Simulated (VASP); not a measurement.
# WS2 in VASP: single point with r2SCAN

Aim: the single point of WS2 with r2SCAN.

Program: VASP 6.6.1. These are calculated values, not measurements. Logs are shortened: lines on timing, memory, paths and dates and some standing lists are left out, and cuts for length are marked.

## 1. The slab as given

The cell holds a slab with vacuum, 3 atoms: a = 3.181 Å, b = 3.181 Å, c = 25.085 Å, α = 90.00°, β = 90.00°, γ = 120.00°.

The cell was built by a generator and needn't be a form met in nature.

## 2. Single point, r2SCAN

POSCAR

```
WS2
1.0
    3.1810105195      0.0000000000      0.0000000000
   -1.5905052598      2.7548359196      0.0000000000
    0.0000000000      0.0000000000     25.0847476114
S W
2 1
Direct
    0.6666666667      0.3333333333      0.5825680640
    0.6666666667      0.3333333333      0.7083884666
    0.0000000000      1.0000000000      0.6464479428
```

INCAR.step1

```
PREC     = Accurate       # precision mode
ENCUT    = 520            # plane-wave cutoff, eV
ISMEAR   = 0              # smearing method
SIGMA    = 0.04           # smearing width, eV
LREAL    = F              # projectors in reciprocal space
LASPH    = T              # aspherical terms in the spheres
NELM     = 100            # most SCF steps
LDIPOL   = T            
IDIPOL   = 3            
DIPOL    = 0.5 0.5 0.646
NBANDS   = 20             # bands
GGA      = PE             # functional
ALGO     = Normal         # electronic algorithm
EDIFF    = 1E-4           # SCF threshold, eV
LWAVE    = T              # write WAVECAR
LCHARG   = F              # write CHGCAR
```

INCAR.step2

```
PREC     = Accurate       # precision mode
ENCUT    = 520            # plane-wave cutoff, eV
EDIFF    = 1E-6           # SCF threshold, eV
ISMEAR   = 0              # smearing method
SIGMA    = 0.04           # smearing width, eV
LREAL    = F              # projectors in reciprocal space
LASPH    = T              # aspherical terms in the spheres
NELM     = 100            # most SCF steps
ALGO     = Normal         # electronic algorithm
ISIF     = 2              # what is computed and relaxed
LWAVE    = F              # write WAVECAR
LCHARG   = F              # write CHGCAR
LDIPOL   = T            
IDIPOL   = 3            
DIPOL    = 0.5 0.5 0.646
METAGGA  = R2SCAN         # meta-GGA
LMIXTAU  = T            
NBANDS   = 20             # bands
ISTART   = 1
```

KPOINTS

```
Automatic mesh
0
Gamma
  12 12 1
```

Potentials or basis: VASP PAW PBE potentials, release 64 (S, W_sv).

Started as:

```
$ cat potpaw_PBE.64/S/POTCAR potpaw_PBE.64/W_sv/POTCAR > POTCAR
$ cp INCAR.step1 INCAR
$ mpirun -np 1 vasp_std > vasp.out
$ cp INCAR.step2 INCAR
$ mpirun -np 1 vasp_std > vasp.out
```

OUTCAR:

```text
PREC = Accurate
   ENCUT = 520
   EDIFF = 1E-6
   ISMEAR = 0
   LREAL = F
   LASPH = T
   NELM = 100
   ISIF = 2
   METAGGA = R2SCAN
   ISTART = 1

 ion  position               nearest neighbor table
   1  0.667  0.333  0.583-   3 2.44   3 2.44   3 2.44
   2  0.667  0.333  0.708-   3 2.41   3 2.41   3 2.41
   3  0.000  0.000  0.646-   2 2.41   2 2.41   2 2.41   1 2.44   1 2.44   1 2.44

  LATTYP: Found a hexagonal cell.
 ALAT       =     3.1810105195
 C/A-ratio  =     7.8857795212

  Lattice vectors:

 A1 = (   3.1810105195,   0.0000000000,   0.0000000000)
 A2 = (  -1.5905052598,   2.7548359196,   0.0000000000)
 A3 = (   0.0000000000,   0.0000000000,  25.0847476114)

Analysis of symmetry for initial positions (statically):
=====================================================================
 Subroutine PRICEL returns:
 Original cell was already a primitive cell.

 Routine SETGRP: Setting up the symmetry group for a
 hexagonal supercell.

 Subroutine GETGRP returns: Found  6 space group operations
 (whereof  6 operations were pure point group operations)
 out of a pool of 24 trial point group operations.

The static configuration has the point symmetry C_3v.

Analysis of symmetry for dynamics (positions and initial velocities):
=====================================================================
 Subroutine PRICEL returns:
 Original cell was already a primitive cell.

 Routine SETGRP: Setting up the symmetry group for a
 hexagonal supercell.

 Subroutine GETGRP returns: Found  6 space group operations
 (whereof  6 operations were pure point group operations)
 out of a pool of 24 trial point group operations.

The dynamic configuration has the point symmetry C_3v.

 Subroutine INISYM returns: Found  6 space group operations
 (whereof  6 operations are pure point group operations),
 and found     1 'primitive' translations

----------------------------------------------------------------------------------------

                                     Primitive cell

  volume of cell :     219.8217

  direct lattice vectors                    reciprocal lattice vectors
     3.181010520  0.000000000  0.000000000     0.314365512  0.181499013  0.000000000
    -1.590505260  2.754835920  0.000000000     0.000000000  0.362998026  0.000000000
     0.000000000  0.000000000 25.084747611     0.000000000  0.000000000  0.039864862

  length of vectors
     3.181010520  3.181010520 25.084747611     0.362998026  0.362998026  0.039864862

  position of ions in fractional coordinates (direct lattice)
     0.666666667  0.333333333  0.582568064
     0.666666667  0.333333333  0.708388467
     0.000000000  0.000000000  0.646447943

  ion indices of the primitive-cell ions
   primitive index   ion index
                 1           1
                 2           2
                 3           3

----------------------------------------------------------------------------------------

 KPOINTS: Automatic mesh

Automatic generation of k-mesh.
 Grid dimensions read from file:
 generate k-points for:   12   12    1

 Generating k-lattice:

  Cartesian coordinates                     Fractional coordinates (reciprocal lattice)
     0.026197126  0.015124918  0.000000000     0.083333333 -0.000000000  0.000000000
     0.000000000  0.030249835  0.000000000     0.000000000  0.083333333  0.000000000
     0.000000000  0.000000000  0.039864862     0.000000000  0.000000000  1.000000000

  Length of vectors
     0.030249835  0.030249835  0.039864862

  Shift w.r.t. Gamma in fractional coordinates (k-lattice)
     0.000000000  0.000000000  0.000000000

 Subroutine IBZKPT returns following result:
 ===========================================

 Found     19 irreducible k-points:

 Following reciprocal coordinates:
            Coordinates               Weight
  0.000000  0.000000  0.000000      1.000000
  0.083333 -0.000000  0.000000      6.000000
  0.166667 -0.000000  0.000000      6.000000
  0.250000 -0.000000  0.000000      6.000000
  0.333333 -0.000000  0.000000      6.000000
  0.416667 -0.000000  0.000000      6.000000
[... 11 lines left out ...]
  0.333333  0.250000  0.000000     12.000000
  0.333333  0.333333  0.000000      2.000000
   k-points           NKPTS =     19   k-points in BZ     NKDIM =     19   number of bands    NBANDS=     20
   number of dos      NEDOS =    301   number of ions     NIONS =      3
   total plane-waves  NPLWV = 110592
   dimension x,y,z NGX =    24 NGY =   24 NGZ =  192
   dimension x,y,z NGXF=    48 NGYF=   48 NGZF=  384
   ions per type =               2   1
   NGX,Y,Z   is equivalent  to a cutoff of  12.54, 12.54, 12.72 a.u.
   NGXF,Y,Z  is equivalent  to a cutoff of  25.09, 25.09, 25.45 a.u.
 SYSTEM =  unknown system
   PREC   = accura    normal or accurate (medium, high low for compatibility)
   ISTART =      1    job   : 0-new  1-cont  2-samecut
   ICHARG =      0    charge: 1-file 2-atom 10-const
   ISPIN  =      1    spin polarized calculation?
   LNONCOLLINEAR =      F non collinear calculations
   LSORBIT =      F    spin-orbit coupling
   LASPH  =      T    aspherical Exc in radial PAW
   ENCUT  =  520.0 eV  38.22 Ry    6.18 a.u.   5.91  5.91 46.64*2*pi/ulx,y,z
   NELM   =    100;   NELMIN=  2; NELMDL=  0     # of ELM steps
   EDIFF  = 0.1E-05   stopping-criterion for ELM
   LREAL  =      F    real-space projection
   EDIFFG = 0.1E-04   stopping-criterion for IOM
   NSW    =      0    number of steps for IOM
   IBRION =     -1    ionic relax: 0-MD 1-quasi-New 2-CG
   NFREE  =      0    steps in history (QN), initial steepest desc. (CG)
   ISIF   =      2    stress and relaxation
   ISYM   =      2    0-nonsym 1-usesym 2-fastsym
   POTIM  = 0.5000    time-step for ionic-motion
   TEBEG  =    0.0;   TEEND  =   0.0 temperature during run
   PSTRESS=    0.0 pullay stress
   NELECT =      26.0000    total number of electrons
   NUPDOWN=      -1.0000    fix difference up-down
   EMIN   =  10.00;   EMAX   =-10.00  energy-range for DOS
   EFERMI =   0.00;   METHOD = LEGACY
   ISMEAR =     0;   SIGMA  =   0.04  broadening in eV -4-tet -1-fermi 0-gaus
   EFERMI_NEDOS =   21; number of points for ismear=-14 and -15
   IALGO  =     38    algorithm
   IMIX   =      4    mixing-type and parameters
     AMIX     =   0.40;   BMIX     =  1.00
     AMIX_MAG =   1.60;   BMIX_MAG =  1.00
  volume/ion in A,a.u.               =      73.27       494.48
  Fermi-wavevector in a.u.,A,eV,Ry     =   0.803605  1.518593  8.786375  0.645780
  Thomas-Fermi vector in A             =   1.911504
   LORBIT       =      0    0 simple, 1 ext, 2 COOP (PROOUT), +10 PAW based schemes
   METAGGA = R2SCAN    functional components
   LHFCALC =     F    Hartree Fock is set to
   AEXX    =    0.0000 exact exchange contribution
   IVDW    =     0    specifies the selected vdW correction
   LEPSILON=     F    determine dielectric tensor
   LRPA    =     F    only Hartree local field effects (RPA)
 non-spin polarized calculation
 Gauss-broadening in eV      SIGMA  =   0.04
  energy-cutoff  :      520.00
  volume of cell :      219.82
 maximum number of plane-waves:      5956
 NGX is ok and might be reduce to    24
   NGX = 11   NGY = 11   NGZ = 93

 dipolmoment           0.000000      0.000000     -0.000026 electrons x Angstroem

 number of electron      26.0000001 magnetization

 dipolmoment           0.000000      0.000000      0.000712 electrons x Angstroem

 Free energy of the ion-electron system (eV)
  ---------------------------------------------------
  ext. energy  EPLUGINS =         0.00000000
  ---------------------------------------------------
  free energy    TOTEN  =       -70.02408454 eV

  energy without entropy =      -70.02408454  energy(sigma->0) =      -70.02408454

 E-fermi :  -2.6732     XC(G=0):  -3.1235

 val. band max:       -2.8377551715   @ k =   0.3333   0.3333   0.0000
 cond. band min:      -0.8630846627   @ k =   0.3333   0.3333   0.0000
 fundamental gap:      1.9746705088
 Fermi energy:        -2.6732446520

 k-point     1 :       0.0000    0.0000    0.0000
  band No.  band energies     occupation
      1     -78.8251      2.00000
      2     -42.4043      2.00000
      3     -42.2458      2.00000
      4     -42.2458      2.00000
      5     -18.2556      2.00000
      6     -16.5921      2.00000
[... 12 lines left out ...]
     19       3.0780      0.00000
     20       3.1333      0.00000

 k-point     2 :       0.0833   -0.0000    0.0000
  band No.  band energies     occupation
      1     -78.8238      2.00000
      2     -42.3998      2.00000
      3     -42.2701      2.00000
      4     -42.2514      2.00000
      5     -18.1374      2.00000
      6     -16.5477      2.00000
[... 12 lines left out ...]
     19       3.2163      0.00000
     20       3.3877      0.00000

 k-point     3 :       0.1667   -0.0000    0.0000
  band No.  band energies     occupation
      1     -78.8203      2.00000
      2     -42.3877      2.00000
      3     -42.3359      2.00000
      4     -42.2668      2.00000
      5     -17.8009      2.00000
      6     -16.4216      2.00000
[... 12 lines left out ...]
     19       3.6231      0.00000
     20       3.8834      0.00000

 k-point     4 :       0.2500   -0.0000    0.0000
  band No.  band energies     occupation
      1     -78.8155      2.00000
      2     -42.4247      2.00000
      3     -42.3711      2.00000
      4     -42.2877      2.00000
      5     -17.3014      2.00000
      6     -16.2363      2.00000
[... 314 lines left out ...]
 k-point    18 :       0.3333    0.2500    0.0000
  band No.  band energies     occupation
      1     -78.8043      2.00000
      2     -42.5374      2.00000
      3     -42.4320      2.00000
      4     -42.3317      2.00000
      5     -15.8605      2.00000
      6     -15.6583      2.00000
[... 12 lines left out ...]
     19       5.3083      0.00000
     20       6.9209      0.00000

 k-point    19 :       0.3333    0.3333    0.0000
  band No.  band energies     occupation
      1     -78.8036      2.00000
      2     -42.5088      2.00000
      3     -42.4754      2.00000
      4     -42.3295      2.00000
      5     -15.7750      2.00000
      6     -15.6058      2.00000
[... 12 lines left out ...]
     19       4.6223      0.00000
     20       7.1332      0.00000

------------------------ aborting loop because EDIFF is reached ----------------------------------------

 vacuum level on the upper side and lower side of the slab       (xc-potential included)        -0.045        -0.057

  FORCE on cell =-STRESS in cart. coord.  units (eV):
  Direction    XX          YY          ZZ          XY          YZ          ZX
  --------------------------------------------------------------------------------------
  -------------------------------------------------------------------------------------
  Total       -0.3138558     -0.3138558     -1.1611463      0.0000000      0.0000000     -0.0000000
  in kB       -2.2875480     -2.2875480     -8.4630511      0.0000000      0.0000000     -0.0000000
  external PRESSURE =      -4.3460491 kB  Pullay stress =       0.0000000 kB

 VOLUME and BASIS-vectors are now :
 -----------------------------------------------------------------------------
  energy-cutoff  :      520.00
  volume of cell :      219.82
      direct lattice vectors                 reciprocal lattice vectors
     3.181010520  0.000000000  0.000000000     0.314365512  0.181499013  0.000000000
    -1.590505260  2.754835920  0.000000000     0.000000000  0.362998026  0.000000000
     0.000000000  0.000000000 25.084747611     0.000000000  0.000000000  0.039864862

 POSITION                                       TOTAL-FORCE (eV/Angst)
 -----------------------------------------------------------------------------------
      1.59051      0.91828     14.61357         0.000000     -0.000000      0.746458
      1.59051      0.91828     17.76975        -0.000000      0.000000      0.037231
      0.00000      0.00000     16.21598        -0.000000      0.000000     -0.783689
 -----------------------------------------------------------------------------------
    total drift:                               -0.000001      0.000001      0.001150

  FREE ENERGIE OF THE ION-ELECTRON SYSTEM (eV)
  ---------------------------------------------------
  free  energy   TOTEN  =       -70.0240845420 eV

  energy  without entropy=      -70.0240845420  energy(sigma->0) =      -70.02408454

 vacuum level on the upper side and lower side of the slab         3.019         3.004
```

Run time: 6.7 min. Hardware: 1 thread of AMD EPYC 7R13 (Zen 3), shared host; peak memory 0.36 GiB.

Results:

```
Free energy            : -70.0241 eV
Largest force          : 0.784 eV/Å
Band gap on the k mesh : 1.97 eV, direct
```

Forces on the atoms (eV/Å):
```
S    0.000  0.000  0.746
S    0.000  0.000  0.037
W    0.000  0.000 -0.784
```

Caveat: the PAW data sets were made with another functional, which shifts forces and pressure a little; spin-orbit coupling is left out, which moves the levels of the heavy elements. r2SCAN opens gaps a little over a GGA but as a rule still falls short of measured ones.
